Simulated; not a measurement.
Method: DFT PBE, scalar-relativistic, plane waves, PAW. Several structures of Sb3S2 were relaxed, and the powder pattern of one of them was computed from 10° to 70° in 2θ (λ = 1.5406 Å; lines under 1 % are left out).

Cu Kα1 powder pattern (kinematic, no thermal factors).
2θ (°) (relative intensity): 16.89 (100), 19.42 (84), 20.30 (33), 27.18 (2), 30.45 (9), 32.17 (86), 33.62 (42), 34.16 (86), 36.38 (11), 39.43 (24), 41.27 (56), 42.60 (16), 44.18 (17), 45.99 (37), 48.02 (5), 48.55 (4), 49.20 (5), 50.11 (8), 52.27 (20), 54.24 (5), 56.05 (3), 56.05 (24), 57.11 (16), 58.98 (4), 59.90 (19), 60.24 (2), 60.80 (5), 63.38 (12), 63.82 (6), 64.37 (6), 66.11 (8), 67.30 (9), 67.82 (3), 68.68 (2)

Question: Which structure gives it?
A.

```
Sb S
1.0
     3.27879    1.89301    4.56658
    -3.27879    1.89301    4.56658
     0.00000   -3.78603    4.56658
Sb S
3 2
Direct
  0.25564 0.79987 0.25564
  0.25564 0.25564 0.79987
  0.79987 0.25564 0.25564
  0.29779 0.29779 0.29779
  0.95891 0.95891 0.95891
```

B.

```
Sb S
1.0
     3.95430    0.00000    0.00000
    -1.97715    3.42453    0.00000
     0.00000    0.00000    9.86570
Sb S
3 2
Direct
  0.00000 0.00000 0.00000
  0.33333 0.66667 0.59041
  0.66667 0.33333 0.40959
  0.33333 0.66667 0.15653
  0.66667 0.33333 0.84347
```

C.

```
Sb S
1.0
     4.27959    2.47082    2.23371
    -4.27959    2.47082    2.23371
     0.00000   -4.94165    2.23371
Sb S
3 2
Cartesian
  2.1398 1.2354 1.1169
  -2.1398 1.2354 1.1169
  0.0000 -2.4708 1.1169
  0.0000 0.0000 4.6914
  0.0000 0.0000 2.0098
```

Answer: A. Its strongest line, at 2θ = 16.89°, has d = λ/(2 sin θ) = 5.246 Å and is the (1 0 1) reflection of the conventional R3m cell with a = 6.558 Å, c = 13.700 Å. The others have their strongest lines at 31.8° (B); 27.5° (C).

The cells needn't be stable.
